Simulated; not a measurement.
The cell of GeBr₅ is invented: random cell by space group and Wyckoff sites (P4/mmm, No. 123). Lengths were set from tabulated atomic sizes, so they are only a guess.

Space group P4/mmm (No. 123). a = 5.271 Å, b = 5.271 Å, c = 6.990 Å, α = 90.00°, β = 90.00°, γ = 90.00°
```csv
atom,site,symmetry,x,y,z
Ge,1c,4/mmm,0.5000,0.5000,0.0000
Br,2e,mmm.,0.0000,0.5000,0.5000
Br,1a,4/mmm,0.0000,0.0000,0.0000
Br,2g,4mm,0.0000,0.0000,0.6803
```

These are results of an electronic-structure code, DFT PBE, scalar-relativistic, plane waves, PAW, not measurements. Cutoff 420 eV, Gaussian smearing, Γ-centred meshes. Cell and atoms relax first on a coarse mesh and then on a finer one. In between, the cell is made exact in the group found at 0.06 Å. In metals the finer mesh still leaves noise of several meV/atom or more. The steps can't lower the symmetry of their start. No spin polarisation.

A guess keeps its type if space group and coordination stay and the shape of the cell changes little (axis ratios within about 15 %, angles within 6°); the volume may change.

Question: Will the relaxed cell still be of the starting type?

Answer: It doesn't keep its type. The symmetry stays P4/mmm (No. 123). The volume per atom grows by 10.7 %, from 32.4 to 35.8 Å³. The shortest distance goes from 2.23 Å (Br–Br) to 2.55 Å (Br–Br). The ratio c/a of the conventional cell changes by a factor of 2.26. Counting neighbours within 15 % of an atom's shortest distance, the start has Br 2/4, Ge 4 and the end Br 1/2/4, Ge 4. In detail, at the end Ge is surrounded by 4 Br at 2.94 Å; around Br on a site of symmetry mmm lie 4 Br at 2.94 Å; around Br on a site of symmetry 4/mmm lie 2 Br at 2.55 Å and 4 Ge at 2.94 Å; 1 more site not described.

```cif
data_structure
_symmetry_space_group_name_H-M 'P 1'
_symmetry_Int_Tables_number 1
_cell_length_a 4.1541
_cell_length_b 4.1541
_cell_length_c 12.4556
_cell_angle_alpha 90.000
_cell_angle_beta 90.000
_cell_angle_gamma 90.000
_cell_volume 214.94
loop_
_atom_site_label
_atom_site_type_symbol
_atom_site_fract_x
_atom_site_fract_y
_atom_site_fract_z
_atom_site_occupancy
Ge1 Ge 0.50000 0.50000 0.00000 1
Br1 Br 0.00000 0.50000 0.50000 1
Br2 Br 0.50000 0.00000 0.50000 1
Br3 Br 0.00000 0.00000 0.00000 1
Br4 Br 0.00000 0.00000 0.79553 1
Br5 Br 0.00000 0.00000 0.20447 1
```

The last run used a 10×10×4 mesh (in the run's order of axes) for its 6-atom cell and Gaussian smearing of 0.10 eV. No dispersion correction is applied, so the spacing and binding between layers, chains or molecules are poorly described. An odd number of electrons in the primitive cell allows no gap without spin; a larger cell or a magnetic state could open one. Symmetry constrained the relaxation, so the result can be a saddle point. Another cell of GeBr5 relaxed alike, in P-62m, lies 0.36 eV/atom lower, so this cell isn't the stable form at this level.

In counts of neighbours, a slash parts the counts of unlike sites.

Wall-clock times with 6 atoms in the input, where recorded: PBE single point, 3.2 s; PBE cell relaxation (3 runs), 28 s to 2.4 min each. They ran on one thread of AMD EPYC 9R45 (Zen 5). Launch command: `dft run input.yaml --threads 1 --pin off --max-ram 2560MiB --backend cpu --events-out ev --progress --plain --runs-dir out`. The times give a sense of scale, and aren't a controlled comparison. The hosts were shared, so the times are rough. The program was a development build.
